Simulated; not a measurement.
A generator proposed this cell of Al₂BSb₃.

```yaml
crystal:
  lattice:
    - [5.88783, -3.39934, 0.00000]
    - [5.88783, 3.39934, 0.00000]
    - [0.00000, 0.00000, 6.45744]
  atoms:
    - { symbol: Al, position: [0.50000, 0.16667, 0.00038] }
    - { symbol: Al, position: [0.83333, 0.50000, 0.00038] }
    - { symbol: Al, position: [0.16667, 0.50000, 0.50038] }
    - { symbol: Al, position: [0.50000, 0.83333, 0.50038] }
    - { symbol: B, position: [0.16667, 0.83333, 0.00038] }
    - { symbol: B, position: [0.83333, 0.16667, 0.50038] }
    - { symbol: Sb, position: [0.50000, 0.16667, 0.37472] }
    - { symbol: Sb, position: [0.16667, 0.83333, 0.37472] }
    - { symbol: Sb, position: [0.83333, 0.50000, 0.37472] }
    - { symbol: Sb, position: [0.16667, 0.50000, 0.87472] }
    - { symbol: Sb, position: [0.83333, 0.16667, 0.87472] }
    - { symbol: Sb, position: [0.50000, 0.83333, 0.87472] }
```

The calculation used DFT PBE, scalar-relativistic, plane waves, PAW. Settings: cutoff 420 eV, Γ-centred mesh 3×3×4 on the computed 12-atom cell, Gaussian smearing of 0.10 eV; no spin polarisation.

Energies over the elements count from the elements' standard structures at the same level, with no fitted energy shifts.

Problem. Estimate its pressure, forces and energy as it stands.

Solution. The pressure is 19.5 GPa (the mean over three directions, positive in compression), the largest force is 3.98 eV/Å, and the energy is +0.55 eV/atom against the elements. The shortest distance is 2.41 Å.

Problem. How much does it gain on relaxing, and where does it end?

Solution. Relaxing gains about 0.46 eV/atom in 10 ionic steps and ends at +0.084 eV/atom on the finer mesh. The symmetry stays Cmc2_1 (No. 36). The volume per atom grows by 19.2 %, from 21.5 to 25.7 Å³. The shortest distance goes from 2.41 Å (Al–Sb and B–Sb) to 2.30 Å (B–Sb). Conventional cell: a = 12.535 Å, b = 7.219 Å, c = 6.810 Å. Around Al lie 4 Sb at 2.69–2.70 Å; B is surrounded by 4 Sb at 2.30–2.35 Å; Sb on a site of symmetry 1 is surrounded by 1 B at 2.30 Å and 3 Al at 2.69 Å; 1 more site not described.

The last run used a 6×6×4 mesh (in the run's order of axes) for its 12-atom cell and Gaussian smearing of 0.02 eV. Spin–orbit coupling, which can matter for Sb, is left out. The relaxation can't lower the symmetry of the start. A structure relaxed within its symmetry needn't be a true minimum.

Wall-clock times with 12 atoms in the input, where recorded: PBE single point, 14 s; PBE cell relaxation (2 runs), 1.8 to 4.9 min each. They ran on one thread of Intel Xeon Platinum 8259CL (Skylake/Cascade Lake). Launch command: `dft run input.yaml --threads 1 --pin off --max-ram 2560MiB --backend cpu --events-out ev --progress --plain --runs-dir out`. The times give a sense of scale, and aren't a controlled comparison. The hosts were shared, so the times are rough. The program was a development build.
